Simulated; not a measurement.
MgO: rattling a relaxed structure

The cell was reached from a generator's guess, though it ends in a space group that the Crystallography Open Database lists for this formula.

The calculation used DFT PBE, scalar-relativistic, plane waves, PAW. Plane waves to 420 eV, a k mesh through Γ of 10×10×10 on the computed 2-atom cell and Gaussian smearing (0.02 eV); no spin polarisation.

The cell below (2 atoms, space group Fm-3m (No. 225)) is relaxed within its symmetry.

```xyz
2
Lattice="0.0000 2.1269 2.1269 2.1269 0.0000 2.1269 2.1269 2.1269 0.0000" Properties=species:S:1:pos:R:3 pbc="T T T"
Mg    2.1269    2.1269    2.1269
O     0.0000    0.0000    0.0000
```

For the test a repeat of it with 4 atoms (edges 3.01, 3.01, 5.21 Å) was strained at random (σ = 1.5 % a component), the atoms were moved at random (σ = 0.10 Å), and all was relaxed again on a coarse 6×6×6 mesh (in the run’s order of axes) with 0.10 eV smearing, with no symmetry imposed.

Question: Is the structure stable against such a distortion?

Answer: It returns, within 1 meV/atom of the unmoved cell on that mesh and with the same symmetry when read at 0.1 Å. So it is stable against the distortions that fit this cell and that this random move excites. Modes that don't fit the cell aren't tested.

Wall-clock times, where recorded: PBE single point (4 atoms), 1.1 s; PBE cell relaxation (2 runs, 2 to 4 atoms), 3.3 to 48 s each. They ran on one thread of Arm Neoverse V2. Each time covers all that its run computed. The hosts were shared, so the times are rough. The program was a development build.
